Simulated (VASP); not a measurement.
# Ti: nudged elastic band

Ti, defect, 17 atoms in the cell. PBE, nudged elastic band; PAW potentials Ti_sv (PBE set).

Path: a Ti atom hops into a neighbouring Ti vacancy; Moving images: 1.

## Input

INCAR.step1:
```
ALGO = Normal
EDIFF = 1E-6
EDIFFG = -0.02
ENCUT = 300
IBRION = 2
ISIF = 2
ISMEAR = 1
KPAR = 8
LASPH = T
LCHARG = F
LREAL = F
LWAVE = F
NELM = 100
NSW = 100
POTIM = 0.5
PREC = Normal
SIGMA = 0.1
```

INCAR.step3:
```
ALGO = Normal
EDIFF = 1E-6
EDIFFG = -0.05
ENCUT = 300
IBRION = 1
IMAGES = 1
ISMEAR = 1
KPAR = 8
LASPH = T
LCHARG = F
LREAL = F
LWAVE = F
NELM = 100
NSW = 100
POTIM = 0.3
PREC = Normal
SIGMA = 0.1
SPRING = -5
```

KPOINTS:
```
k-points
0
Gamma
  5 5 3
```

00/POSCAR:
```
Ti
1.0
    4.5673748306      0.0000000000      0.0000000000
   -4.5673748306      7.9109252638      0.0000000000
    0.0000000000      0.0000000000      8.4787328100
Ti
17
Direct
    0.6666553568      0.1666553567      0.4899632666
    0.6666553568      0.1666553567      0.8433700667
    0.6598130684      0.6598130684      0.1666666667
    0.6641912855      0.6641912855      0.5020081334
    0.6641912855      0.6641912855      0.8313251999
    0.3088220225      0.3088220226      0.1666666667
    0.3327545766      0.3327545767      0.5005515088
    0.3327545766      0.3327545767      0.8327818245
    0.3864303931      0.8864303932      0.1666666667
    0.3285823262      0.8285823263      0.4979086207
    0.3285823262      0.8285823263      0.8354247126
    0.0008897599      0.0008897599      0.9884742084
    0.0008897599      0.0008897599      0.3448591249
    0.9978934501      0.9978934501      0.6666666667
    0.9995669214      0.4995669214      0.0021090618
    0.9995669214      0.4995669214      0.3312242715
    0.9950939464      0.4950939464      0.6666666667
```

01/POSCAR:
```
Ti
1.0
    4.5673748306      0.0000000000      0.0000000000
   -4.5673748306      7.9109252638      0.0000000000
    0.0000000000      0.0000000000      8.4787328100
Ti
17
Direct
    0.6571463854      0.1718522676      0.4952575575
    0.6571463854      0.1718522676      0.8380757758
    0.6268856004      0.6415914828      0.1666666667
    0.6580001501      0.6727060325      0.4999579018
    0.6580001501      0.6727060325      0.8333754315
    0.4901969596      0.2549028419      0.1666666667
    0.3232458923      0.3379517748      0.4952572117
    0.3232458923      0.3379517748      0.8380761216
    0.3535057146      0.8682115970      0.1666666667
    0.3223915173      0.8370973998      0.4999587793
    0.3223915173      0.8370973998      0.8333745540
   -0.0091427008      0.0055631816      0.9952917342
   -0.0091427008      0.0055631816      0.3380415991
    0.9915960891      1.0063019714      0.6666666667
    0.9895352562      0.5042411386     -0.0047085896
    0.9895352562      0.5042411386      0.3380419229
    0.9887959686      0.5035018510      0.6666666667
```

02/POSCAR:
```
Ti
1.0
    4.5673748306      0.0000000000      0.0000000000
   -4.5673748306      7.9109252638      0.0000000000
    0.0000000000      0.0000000000      8.4787328100
Ti
17
Direct
    0.6476374139      0.1770491785      0.5005518484
    0.6476374139      0.1770491785      0.8327814849
    0.5939581324      0.6233698971      0.1666666667
    0.6518090147      0.6812207795      0.4979076702
    0.6518090147      0.6812207795      0.8354256631
    0.6715718967      0.2009836613      0.1666666667
    0.3137372080      0.3431489728      0.4899629146
    0.3137372080      0.3431489728      0.8433704187
    0.3205810361      0.8499928009      0.1666666667
    0.3162007084      0.8456124732      0.5020089379
    0.3162007084      0.8456124732      0.8313243954
   -0.0191751615      0.0102366032      1.0021092599
   -0.0191751615      0.0102366032      0.3312240734
    0.9852987281      1.0147104928      0.6666666667
    0.9795035910      0.5089153557     -0.0115262409
    0.9795035910      0.5089153557      0.3448595742
    0.9824979909      0.5119097556      0.6666666667
```

POSCAR.step1:
```
Ti
1.0
    4.5673748306      0.0000000000      0.0000000000
   -4.5673748306      7.9109252638      0.0000000000
    0.0000000000      0.0000000000      8.4787328100
Ti
17
Direct
    0.6666666667      0.1666666666      0.5000000000
    0.6666666667      0.1666666666      0.8333333333
    0.6666666667      0.6666666667      0.1666666667
    0.6666666667      0.6666666667      0.5000000000
    0.6666666667      0.6666666667      0.8333333333
    0.3333333333      0.3333333334      0.1666666667
    0.3333333333      0.3333333334      0.5000000000
    0.3333333333      0.3333333334      0.8333333333
    0.3333333333      0.8333333334      0.1666666667
    0.3333333333      0.8333333334      0.5000000000
    0.3333333333      0.8333333334      0.8333333333
    0.0000000000      0.0000000000      0.0000000000
    0.0000000000      0.0000000000      0.3333333333
    0.0000000000      0.0000000000      0.6666666667
    0.0000000000      0.5000000000      0.0000000000
    0.0000000000      0.5000000000      0.3333333333
    0.0000000000      0.5000000000      0.6666666667
```

POSCAR.step2:
```
Ti
1.0
    4.5673748306      0.0000000000      0.0000000000
   -4.5673748306      7.9109252638      0.0000000000
    0.0000000000      0.0000000000      8.4787328100
Ti
17
Direct
    0.6666666667      0.1666666666      0.5000000000
    0.6666666667      0.1666666666      0.8333333333
    0.6666666667      0.6666666667      0.1666666667
    0.6666666667      0.6666666667      0.5000000000
    0.6666666667      0.6666666667      0.8333333333
   -0.3333333333      0.1666666666      0.1666666667
    0.3333333333      0.3333333334      0.5000000000
    0.3333333333      0.3333333334      0.8333333333
    0.3333333333      0.8333333334      0.1666666667
    0.3333333333      0.8333333334      0.5000000000
    0.3333333333      0.8333333334      0.8333333333
    0.0000000000      0.0000000000      0.0000000000
    0.0000000000      0.0000000000      0.3333333333
    0.0000000000      0.0000000000      0.6666666667
    0.0000000000      0.5000000000      0.0000000000
    0.0000000000      0.5000000000      0.3333333333
    0.0000000000      0.5000000000      0.6666666667
```

Commands (each step's output is kept before the next begins):
```
cat potpaw_PBE.64/Ti_sv/POTCAR > POTCAR
cp INCAR.step1 INCAR
cp POSCAR.step1 POSCAR
mpirun -np 8 vasp_std > vasp.out
cp POSCAR.step2 POSCAR
mpirun -np 8 vasp_std > vasp.out
# 00 and 02 hold the relaxed ends; the images between are interpolated (pair-distance (IDPP))
cp INCAR.step3 INCAR
mpirun -np 8 vasp_std > vasp.out
```

## Result

- Barrier (eV): 0.645
- Barrier of the reverse step (eV): 0.645
- Energy of the second end over the first (eV): 0.000
- Top of the path (share of its length): 0.50
- Length of the path (Å): 2.55
- Steps of the band: 9
- Ionic steps, all stages: 39
- Electronic steps, all stages: 507

Energy along the relaxed band:

| Image | Distance along the path (Å) | Energy above the first end (eV) | Slope along the path (eV/Å) | Largest force across the path (eV/Å) |
|---|---|---|---|---|
| 0 | 0.000 | 0.000 | relaxed end |  |
| 1 | 1.275 | 0.645 | 0.000 | 0.042 |
| 2 | 2.551 | 0.000 | relaxed end |  |

The cell is Ti (18 atoms) with one Ti atom missing.

The two ends have the same energy within 0.01 eV.

Limits: the cell holds 17 atoms, so the vacancy or interstitial meets its own images and the barrier isn't that of a lone defect; the middle image stays on the straight, symmetric line between the sites; a way around it wasn't tried; a single image in the middle can't show two humps with a dip between them, and says nothing of the springs.

VASP 6.6.1 took 1938 s on 8 cores (Intel Xeon Platinum 8488C (Sapphire Rapids)), a shared host.
